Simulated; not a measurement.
Sr2SO, ordered on the rocksalt lattice (P4/mmm) with 4 atoms a cell at its r2SCAN geometry, run at 4 levels of theory. Non-magnetic throughout. Whether this structure exists isn't addressed.

The PBE+SOC input:
```yaml
crystal:
  lattice:
    - [4.0208837457, 0.0, 0.0]
    - [0.0, 4.0208837457, 0.0]
    - [0.0, 0.0, 5.6918926675]
  atoms:
    - { symbol: O, position: [0.0, 0.0, 0.0] }
    - { symbol: Sr, position: [0.0, 0.0, 0.5] }
    - { symbol: S, position: [0.5, 0.5, 0.5] }
    - { symbol: Sr, position: [0.5, 0.5, 0.0] }
kpoints:
  mp_grid: { grid: [6, 6, 4] }
  band_path:
    path:
      - [0.0, 0.0, 0.0]
      - [0.0, 0.5, 0.0]
      - [0.5, 0.5, 0.0]
      - [0.0, 0.0, 0.5]
      - [0.0, 0.5, 0.5]
      - [0.5, 0.5, 0.5]
    npoints: 1
hamiltonian:
  xc: pbe
scf:
  occupations: { method: fixed }
  n_extra_bands: 10
magnetization:
  noncollinear: true
  spin_orbit: true
output:
  forces: true
  stress: true
  eigenvalues: true
```

Main results, then, where recorded, the levels near the gap in eV from the Fermi energy (columns number the bands from 0), one row a point of the path (Γ, X, M, Z, R, A):
```
Crystal: 4 atoms, lattice volume = 92.024 Å³
Symmetry: 16 space group operations + 16 with time reversal
Magnetic group: BNS 123.340 (UNI 1000)
```
```
Basis set: ecut = 420 eV, 1827 PW (Γ)
Bands: 42, of which v1, the nominal top of the filled ones, is band 32 counted from 1 (31 counted from 0)
k-points: 30 of 144
Free energy (F): -8565.565263 eV
Fermi energy:    6.583313 eV
--- Stress (GPa, compression-positive) ---
        0.712146       0.000000       0.000000
        0.000000       0.712146       0.000000
        0.000000       0.000000       0.729681
  P = ⅓ Tr σ = 0.7180 GPa (7.180 kbar)
```
```tsv
band_24	band_25	band_26	band_27	band_28	band_29	band_30	band_31	band_32	band_33	band_34	band_35	band_36	band_37
-0.651	-0.651	-0.073	-0.073	-0.024	-0.024	0.000	0.000	2.183	2.183	2.975	2.975	4.613	4.613
-1.380	-1.380	-1.224	-1.224	-0.577	-0.577	-0.449	-0.449	4.337	4.337	5.400	5.400	5.749	5.749
-0.901	-0.901	-0.286	-0.286	-0.274	-0.274	-0.148	-0.148	2.380	2.380	2.380	2.380	5.570	5.570
-0.843	-0.843	-0.746	-0.746	-0.141	-0.141	-0.101	-0.101	2.540	2.540	4.096	4.096	4.296	4.296
-1.866	-1.866	-1.007	-1.007	-0.790	-0.790	-0.635	-0.635	5.254	5.254	5.611	5.611	6.038	6.038
-1.565	-1.565	-0.725	-0.725	-0.577	-0.577	-0.541	-0.541	4.163	4.163	4.165	4.165	5.603	5.603
```

With PBE+SOC the gap is 2.18 eV and direct, at Γ.

Q: In the first input these blocks are replaced (the band path and keys that only write files left aside):
```yaml
hamiltonian:
  xc: r2scan
scf:
  occupations: { method: fixed }
  n_extra_bands: 5
```
(magnetization left out)
What comes out?

A:
```
Basis set: ecut = 500 eV, 2373 PW (Γ)
Bands: 21, of which v1, the nominal top of the filled ones, is band 16 counted from 1 (15 counted from 0)
k-points: 30 of 144
Free energy (F): -8591.888552 eV
Fermi energy:    6.302102 eV
--- Stress (GPa, compression-positive) ---
       -0.018763       0.000000       0.000000
        0.000000      -0.018763       0.000000
        0.000000       0.000000      -0.021436
  P = ⅓ Tr σ = -0.0197 GPa (-0.197 kbar)
```
```tsv
band_12	band_13	band_14	band_15	band_16	band_17	band_18
-0.710	-0.045	0.000	0.000	2.616	3.610	5.134
-1.386	-1.173	-0.550	-0.418	4.806	5.982	6.370
-0.909	-0.264	-0.264	-0.134	2.813	2.813	6.252
-0.800	-0.800	-0.100	-0.100	2.983	4.597	4.911
-1.876	-0.974	-0.758	-0.606	5.751	6.176	6.632
-1.611	-0.693	-0.531	-0.531	4.622	4.622	6.184
```
With r2SCAN the gap is 2.62 eV and direct, at Γ. The mean stress is close to zero (-0.02 GPa).

Q: Another run on the same cell gave
```
Basis set: ecut = 420 eV, 1827 PW (Γ)
Bands: 21, of which v1, the nominal top of the filled ones, is band 16 counted from 1 (15 counted from 0)
k-points: 18 of 64
hybrid outer 1: dexx = +1.026e-2 eV, tail = 9.76e-6 eV
hybrid outer 2: dexx = +1.663e-7 eV, tail = 3.06e-8 eV, Δε = 1.33e-3 eV
Free energy (F): -8569.905410 eV
Fermi energy:    5.665623 eV
--- Stress (GPa, compression-positive) ---
       -0.242410       0.000000       0.000000
        0.000000      -0.242410       0.000000
        0.000000       0.000000      -0.248335
  P = ⅓ Tr σ = -0.2444 GPa (-2.444 kbar)
```
```tsv
band_12	band_13	band_14	band_15	band_16	band_17	band_18
-0.553	-0.019	0.000	0.000	3.412	4.274	6.056
-1.278	-1.250	-0.603	-0.458	5.691	6.820	7.206
-0.751	-0.285	-0.285	-0.170	3.637	3.637	7.056
-0.622	-0.622	-0.125	-0.125	3.783	5.495	5.688
-1.761	-1.012	-0.806	-0.661	6.529	7.138	7.522
-1.511	-0.768	-0.588	-0.588	5.506	5.506	7.089
```
Which level of theory and mesh gave it?

A: It is HSE06, judged by the exchange loop and the size of the gap (a near hybrid could fit too), on 4×4×4; the blocks that differ from the first input, but for the band path:
```yaml
kpoints:
  mp_grid: { grid: [4, 4, 4] }
hamiltonian:
  xc: hse06
scf:
  occupations: { method: fixed }
  n_extra_bands: 5
```
(magnetization left out)
The HSE06 gap is direct at Γ: 3.41 eV. The mean stress, -0.2 GPa, is small, and the program warns that its thresholds are loose for a hybrid's stress.

Q: In the first input these blocks are replaced (the band path and keys that only write files left aside):
```yaml
kpoints:
  mp_grid: { grid: [4, 4, 4] }
hamiltonian:
  xc: pbe0
scf:
  occupations: { method: fixed }
  n_extra_bands: 5
```
(magnetization left out)
What comes out?

A:
```
Basis set: ecut = 420 eV, 1827 PW (Γ)
Bands: 21, of which v1, the nominal top of the filled ones, is band 16 counted from 1 (15 counted from 0)
k-points: 18 of 64
hybrid outer 1: dexx = +1.504e-2 eV, tail = 1.36e-5 eV
hybrid outer 2: dexx = +3.505e-7 eV, tail = 7.69e-9 eV, Δε = 1.20e-3 eV
Free energy (F): -8569.820148 eV
Fermi energy:    5.274633 eV
--- Stress (GPa, compression-positive) ---
       -0.295653       0.000000       0.000000
        0.000000      -0.295653       0.000000
        0.000000       0.000000      -0.305483
  P = ⅓ Tr σ = -0.2989 GPa (-2.989 kbar)
```
```tsv
band_12	band_13	band_14	band_15	band_16	band_17	band_18
-0.541	-0.014	0.000	0.000	4.143	4.977	6.814
-1.314	-1.253	-0.624	-0.477	6.442	7.567	7.947
-0.738	-0.293	-0.293	-0.179	4.364	4.364	7.802
-0.609	-0.609	-0.133	-0.133	4.522	6.234	6.416
-1.771	-1.036	-0.829	-0.683	7.256	7.902	8.253
-1.522	-0.792	-0.611	-0.611	6.257	6.257	7.844
```
With PBE0 the gap is 4.14 eV and direct, at Γ. The mean stress, -0.3 GPa, is small, and the program warns that its thresholds are loose for a hybrid's stress.

The hybrids run on coarser meshes, which limits their stresses and small splittings of levels.

Totals of different functionals, or with and without spin-orbit coupling, can't be compared.

Only the levels marked +SOC include spin-orbit coupling.

The meshes of the hybrids are coarse, so their gaps aren't converged to the digits shown.

Run times: 7 timed runs behind this (inputs of 4 atoms) needed 11 s to 3.6 min of wall time each (median 36 s), on 2 threads (processor not recorded). Among them: PBE band structure, 11 s; r2SCAN single point, 17 s; PBE relaxation, 34 s; r2SCAN relaxation, 46 s; PBE0 single point, 3.5 min; HSE06 single point, 3.6 min. The times give a sense of scale, and aren't a controlled comparison. The program was a development build.
